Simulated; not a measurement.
# What DFT gives for Sr2CaMoO6

```
CELL_PARAMETERS angstrom
0.00000 4.04712 4.04712
4.04712 0.00000 4.04712
4.04712 4.04712 0.00000
ATOMIC_POSITIONS crystal
Sr 0.25000 0.25000 0.25000
Sr 0.75000 0.75000 0.75000
Ca 0.00000 0.00000 0.00000
Mo 0.50000 0.50000 0.50000
O 0.72814 0.27186 0.27186
O 0.27186 0.72814 0.27186
O 0.27186 0.72814 0.72814
O 0.72814 0.27186 0.72814
O 0.27186 0.27186 0.72814
O 0.72814 0.72814 0.27186
```

Single point with r2SCAN, spin-orbit coupling. Cutoff 500 eV, PAW datasets, 6×6×6 Γ-centred k mesh, gaussian filling (width 0.0183 eV).

The state carries no moments; the state need not be the lowest.

What does the stress say?

The pressure is 12.6 GPa (compression positive), so with the atoms held at these fractions the cell would first expand; the forces are large, so a full relaxation may end otherwise.

Metal or insulator? Give the gap.

The gap is 2.77 eV, indirect (the least direct gap found is 2.85 eV).

Where is the largest force?

The largest is on O9 (and as large on other atoms): 2.07 eV/Å, components (0.00, 0.00, -2.07). It makes 180° with the line to a nearest neighbour, Mo4 at 1.85 Å, pointing away from it.

Which element gives electrons and which takes them?

Bader charges in e: Sr +1.65, Ca +1.53, Mo +3.00, O -1.31. In the mean Mo gives up most and O takes most.

What is the character of the valence top and the conduction bottom?

Within 0.7 eV of the edges, the states project mainly on O p (97 %) below the gap and on Mo d (55 %) and O p (25 %) above it.

Origin: a known structure type with other elements, at an estimated volume, so it need not be a known compound. Caveats: started without moments under time reversal, so no moment could form; atoms or cell far from equilibrium.

The run behind this (10 atoms in its input) needed 2.4 min of wall time on 4 threads (processor not recorded). The program was a development build.
